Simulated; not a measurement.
NaTiSe$_{2}$: reading a single point

```
Ti Na Se
1.0
     1.80556    3.12731    0.00000
    -1.80556    3.12731    0.00000
    -1.80556    1.04243    7.14102
Ti Na Se
1 1 2
Direct
  0.00000 0.00000 0.00000
  0.50000 0.00000 0.50000
  0.27400 0.45200 0.82200
  0.72600 0.54800 0.17800
```

Single point with r2SCAN, spin-orbit coupling. Cutoff 500 eV, PAW datasets, 6×6×6 Γ-centred k mesh, fermi-dirac filling (width 0.1 eV).

The state carries no moments; the state need not be the lowest.

**Question.** Is the cell too large or too small?

**Answer.** The pressure is 12.9 GPa (compression positive), so with the atoms held at these fractions the cell would first expand; the forces are large, so a full relaxation may end otherwise. The principal stresses 12.1, 13.3, 13.3 GPa differ, so its shape would change too.

**Question.** Give the Bader charges.

**Answer.** Bader charges in e: Na +0.85, Ti +1.57, Se -1.21. In the mean Ti gives up most and Se takes most.

**Question.** What is the formation energy?

**Answer.** -1.13 eV an atom against the elements' usual phases (free molecules for gases, crystals otherwise, with no correction for O₂ or N₂), so it is bound against them; other compounds may still compete. Relaxing would lower it.

**Question.** Where is the largest force?

**Answer.** The largest is on Se4 (and as large on other atoms): 3.59 eV/Å, components (0.00, 0.00, 3.59). It makes 121° with the line to a nearest neighbour, Ti1 at 2.44 Å.

**Question.** What happens at the Fermi level?

**Answer.** It is a metal, with about 2.9 states/eV a cell as the mean within 0.25 eV of the Fermi level, mostly Ti d (82 %).

Origin: a known structure type with other elements, at an estimated volume, so it need not be a known compound. Caveats: started without moments under time reversal, so no moment could form; the k mesh is coarse if the cell is a metal; atoms or cell far from equilibrium.

The run behind this (4 atoms in its input) took 7.6 min (wall time) on 2 threads of Arm Neoverse V1. Launch command: `dft run input.yaml --threads 2 --pin off --max-ram 5120MiB --backend cpu --events-out ev --progress --plain --runs-dir out`. The host was shared, and the program was a development build.
